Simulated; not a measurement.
Field gradients at the nuclei of BeF₂

```
Be F
1.0
     2.61169    0.00000    0.00000
    -1.30584    2.26179    0.00000
     0.00000    0.00000    5.24508
Be F
1 2
Direct
  0.00000 0.00000 0.00000
  0.33333 0.66667 0.17238
  0.66667 0.33333 0.82762
```

Atom numbers follow the list: Be1, F2, F3.

Conventional cell: a = 2.612 Å, b = 2.612 Å, c = 5.245 Å, α = 90.00°, β = 90.00°, γ = 120.00°. Be (atom 1) has 6 F at 1.76 Å as nearest neighbours. Around F (atom 2) lie 3 Be at 1.76 Å.

The cell was built from the CdI2 type and relaxed in the same program, and has space group P-3m1; it needn't be a known or the stable phase.

Levels of theory: DFT, PBE, all-electron PAW with datasets made for the crystal, scalar-relativistic; DFT, PBE, PAW with the program's default frozen-core files, scalar-relativistic.

For the crystal-made all-electron datasets (AE datasets): a Γ-centred 16×16×9 k mesh, Fermi–Dirac smearing of 0.05 eV, cutoff 400 eV (chosen by the program for this cell), no spin polarisation. PAW takes a cutoff of 420 eV at this cell. The runs share mesh, smearing and spin set-up.

Vzz is the principal value of largest size of the traceless field-gradient tensor, in 10²¹ V/m², and η = (Vxx − Vyy)/Vzz with |Vzz| ≥ |Vyy| ≥ |Vxx|.

```csv
site,site symmetry,"Vzz (η), AE datasets","Vzz (η), PAW"
Be1,-3m.,0.07 (η = 0.00),0.05 (η = 0.00)
F2,3m.,-3.95 (η = 0.00),-3.97 (η = 0.00)
```

The Cartesian tensor at F2 from AE datasets, in 10²¹ V/m²:

```
 1.97  0.00  0.00
 0.00  1.97  0.00
 0.00  0.00 -3.95
```

Cost: of two timed runs behind this (inputs of 3 atoms), the shorter took 14 s of wall time and the longer 15 s, on one thread (processor not recorded). The program was a development build.
